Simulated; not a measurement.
**ZnCu2SnS4: ¹¹⁹Sn Mössbauer parameters**

Cell: a refined structure from the COD whose atoms were relaxed with PBE, the cell held.

```cif
data_ZnCu2SnS4
_symmetry_space_group_name_H-M 'I-4'
_symmetry_Int_Tables_number 82
_cell_length_a 5.4342
_cell_length_b 5.4342
_cell_length_c 10.8496
_cell_angle_alpha 90.000
_cell_angle_beta 90.000
_cell_angle_gamma 90.000
loop_
_atom_site_label
_atom_site_type_symbol
_atom_site_symmetry_multiplicity
_atom_site_Wyckoff_symbol
_atom_site_fract_x
_atom_site_fract_y
_atom_site_fract_z
Zn Zn 2 d 0.5000 0.0000 0.2500
Cu2 Cu 2 a 0.0000 0.0000 0.0000
Cu3 Cu 2 c 0.0000 0.5000 0.2500
Sn Sn 2 b 0.0000 0.0000 0.5000
S S 8 g 0.7664 0.2409 0.1297
```

One atom of each set is listed; the run and its k-mesh use a cell of 8 atoms with edges of 6.65, 6.65, 6.65 Å.

Method: Kohn–Sham DFT, r2SCAN, plane waves and PAW, scalar-relativistic, 500 eV cutoff, Γ-centred 7×7×7 k-points, Fermi–Dirac smearing 0.02 eV.

Isomer shifts (against SnO₂) follow from the electron density at the nucleus, δ = α(ρ − ρ₀), with α = 0.093 mm s⁻¹ a₀³ and ρ₀ = 183072.84 a₀⁻³ from a line fitted to 8 measured compounds at this level of theory (rms miss 0.14 mm/s). ΔE_Q = ½eQV_zz(1 + η²/3)^½ with Q = -0.132 b for the 23.9 keV state.

**Question.** Give the isomer shift and quadrupole splitting of each Sn site.

**Answer.** 

```
site  atoms    first shell  ρ − ρ₀ (a₀⁻³)  δ (mm/s)  ΔE_Q (mm/s)     η
  Sn      1  4 S at 2.46 Å           18.0      1.67         0.05  0.00
```

The shift of Sn is in the range of covalently or intermetallically bonded tin.

Without spin–orbit coupling (the program notes it for Sn) the gradients can shift by some per cent, and by up to a factor of two, as the program warns. With these PAW files V_zz is typically within 2 to 3 % of all-electron values, but misses above 10 % occur on Sn. With a gap of 0.4 eV on this mesh, small gradients can still move by 0.1 × 10²¹ V/m² or more as the k-mesh gets denser.

Run time: the run behind this (8 atoms in its input) needed 2.6 min of wall time on one thread of Arm Neoverse V1, with a peak memory of 1.1 GiB. The command was `dft run input.yaml --threads 1 --pin off --max-ram 3072MiB --backend cpu --events-out ev --progress --plain --runs-dir out`. The host was shared, and the program was a development build.
